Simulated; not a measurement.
The calculation used an electronic-structure code, DFT PBE, scalar-relativistic, plane waves, PAW. All cells share a 420 eV cutoff and Γ-centred k meshes spaced about 0.3 Å⁻¹ or finer (0.25 for metals, 2π included). Collinear spin where magnetic atoms keep a moment.

All energies are static (0 K, no zero-point motion).

Two forms of ZrCrC5 were relaxed alike.

1. (ferromagnetic moments up to 1.2 μB)

```yaml
crystal:
  lattice:
    - [2.67158, 0.00000, 0.00000]
    - [0.00000, 4.25319, 0.00000]
    - [0.00000, 0.00000, 6.10051]
  atoms:
    - { symbol: Zr, position: [0.00000, 0.50000, 0.36176] }
    - { symbol: Cr, position: [0.50000, 0.00000, 0.69467] }
    - { symbol: C, position: [0.00000, 0.83002, 0.99848] }
    - { symbol: C, position: [0.00000, 0.16998, 0.99848] }
    - { symbol: C, position: [0.50000, 0.67070, 0.00085] }
    - { symbol: C, position: [0.50000, 0.32930, 0.00085] }
    - { symbol: C, position: [0.00000, 0.00000, 0.48491] }
```

2. (ferromagnetic moments up to 0.8 μB)

```yaml
crystal:
  lattice:
    - [2.67152, 0.00000, 0.00000]
    - [-1.33576, 2.31361, 0.00000]
    - [0.00000, 0.00000, 11.24870]
  atoms:
    - { symbol: Zr, position: [0.33333, 0.66667, 0.96863] }
    - { symbol: Cr, position: [0.00000, 0.00000, 0.22001] }
    - { symbol: C, position: [0.33333, 0.66667, 0.75505] }
    - { symbol: C, position: [0.00000, 0.00000, 0.76175] }
    - { symbol: C, position: [0.33333, 0.66667, 0.39443] }
    - { symbol: C, position: [0.66667, 0.33333, 0.39518] }
    - { symbol: C, position: [0.66667, 0.33333, 0.11996] }
```

**Question.** Which form is favoured at zero pressure, and by what margin per atom?

**Answer.** Cell 1 is lower, by 47 meV/atom. Cell 1 has space group Pmm2 (No. 25), 9.9 Å³/atom and no gap on its mesh; cell 2 has space group P3m1 (No. 156), 9.9 Å³/atom and no gap. Counting C atoms around Cr and Zr (those within 1.25 times the shortest such distance or 1.15 times the sum of covalent radii; a plus sign parts nearer from farther groups), cell 1 has Zr 2+6, Cr 2+6 and cell 2 has Zr 4+3, Cr 3. Cell 1 and cell 2 both hold C–C nets. Even the lower one lies +0.50 eV/atom against the reference forms of the elements (uncorrected), so neither is stable at this level. Both come from trial cells of a structure search, whose lowest cell (Cmm2, 9.0 Å³/atom) lies 55 meV/atom below the lower of the two.

No dispersion correction is applied, so the spacing and binding between layers, chains or molecules are poorly described (P3m1), and this can change margins and order among such cells. Another magnetic order may lie lower. Cells relaxed within their symmetry can be saddle points. Some candidate types were left out of the draw beforehand, so a known form may be missing.

Cost: 3 of the runs behind this (PBE cell relaxation; inputs of 7 atoms) took 3.6 to 14 min of wall time each, on one thread of Intel Xeon at 2.5 GHz (Skylake/Cascade Lake). Launch command: `dft run input.yaml --threads 1 --pin off --max-ram 2560MiB --backend cpu --events-out ev --progress --plain --runs-dir out`. The hosts were shared with other jobs. The program was a development build.
